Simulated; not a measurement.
# Charge transition levels of F started in the widest void in rutile TiO2

Supercell of 73 atoms (a = 9.183 Å, b = 9.183 Å, c = 8.817 Å, α = 90.00°, β = 90.00°, γ = 90.00°), the single k point (¼, ¼, ¼) without its symmetry partners, the program with PAW and plane waves, without spin–orbit coupling. Each charge state was relaxed with PBEsol; other functionals are single points on PBEsol atoms; where several starts ran, each row takes the lowest. The valence top and gap of the host come from its small cell on a dense mesh, with the band extrema sought between the mesh points, lined up by the mean potential. Energies hold the monopole and alignment terms (assumed dielectric constant 100) and put the Fermi level at the host's valence top.

PBEsol (host gap 1.87 eV):

| charge | energy less that of q = +1 (eV) | moment (μB) | nearest atoms to the placed atom or the middle of the vacant sites (Å) |
| --- | --- | --- | --- |
| +1 | 0.000 | 0 (no spin) | Ti 2.08, Ti 2.11, Ti 2.16, O 2.35, O 2.58, O 2.60 |
| 0 | 2.267 | 1.0 | O 1.94, Ti 2.12, Ti 2.19, Ti 2.22, O 2.24, O 2.29 |
| −1 | 2.125 | 0 (no spin) | Ti 1.98, Ti 1.99, O 2.13, O 2.24, O 2.29, O 2.39 |

Where do the PBEsol transition levels lie? A level (q/q′) is [E(q′) − E(q)]/(q − q′).

Among the charges computed, from the valence top: (+1/−1) at 1.06 eV. The state 0 is never the lowest among those computed.

HSE06 (host gap 3.40 eV):

| charge | energy less that of q = +1 (eV) | moment (μB) | nearest atoms to the placed atom or the middle of the vacant sites (Å) |
| --- | --- | --- | --- |
| +1 | 0.000 | 0 (no spin) | Ti 2.08, Ti 2.11, Ti 2.16, O 2.35, O 2.58, O 2.60 |
| −1 | 4.276 | 0 (no spin) | Ti 1.98, Ti 1.99, O 2.13, O 2.24, O 2.29, O 2.39 |

Where do the HSE06 transition levels lie? A level (q/q′) is [E(q′) − E(q)]/(q − q′).

Among the charges computed, from the valence top: (+1/−1) at 2.14 eV, across charges that are missing here (it is a level only if those are never the lowest).

Semilocal functionals tend to spread a hole or an electron that a hybrid traps, and a hybrid on PBEsol atoms lacks the distortion that traps it.

Each state relaxed from few starts and may have missed a lower structure; the structure can change with the charge, also beyond the atoms listed.

In PBEsol, fluorine started in the void behaves as an amphoteric, negative-U centre: the positive state gives way directly to the negative one near the middle of the gap. The negative state is readily understood as closed-shell fluoride, with Ti at 1.98 and 1.99 Å, since fluorine's high electronegativity places its filled 2p shell deep. The positive state is unlikely to contain cationic fluorine. Its nearest oxygen, at 2.35 Å, is far beyond a covalent O–F bond, so the two missing electrons probably come from lattice oxygen. Pairing these holes in a peroxo-like O–O bond would explain why the neutral state, with one unpaired electron, is disfavoured, but the listed distances do not show such a bond.

HSE06 moves the crossing from 1.06 to 2.14 eV, yet it stays in the middle part of the gap, probably because much of the shift reflects a lower valence top. In n-type rutile the negative state is therefore favoured over the positive one, making this fluorine a compensating acceptor, unlike the familiar donor on an oxygen site.

Run times: 17 timed runs behind this (inputs of 2 to 73 atoms) took 1.5 s to 15 min of wall time each (median 22 s), on 7 to 8 threads of Arm Neoverse V2 (where recorded), plus one NVIDIA GB200 or GB300 GPU for 11 of the runs. For example: PBEsol single point (6 runs, 2 to 72 atoms), 1.5 to 23 s each on 7 to 8 threads, plus one NVIDIA GB300 GPU for 3 of the runs; HSE06 single point (8 runs, 2 to 73 atoms), 3.9 s to 15 min each on 7 to 8 threads, plus one NVIDIA GB300 GPU for 5 of the runs; PBEsol relaxation (2 runs, 73 atoms), 22 to 28 s each on one NVIDIA GB200 or GB300 GPU, with 8 threads. This isn't a like-for-like benchmark. Some machines were shared, so the times are rough. The program was a development build.
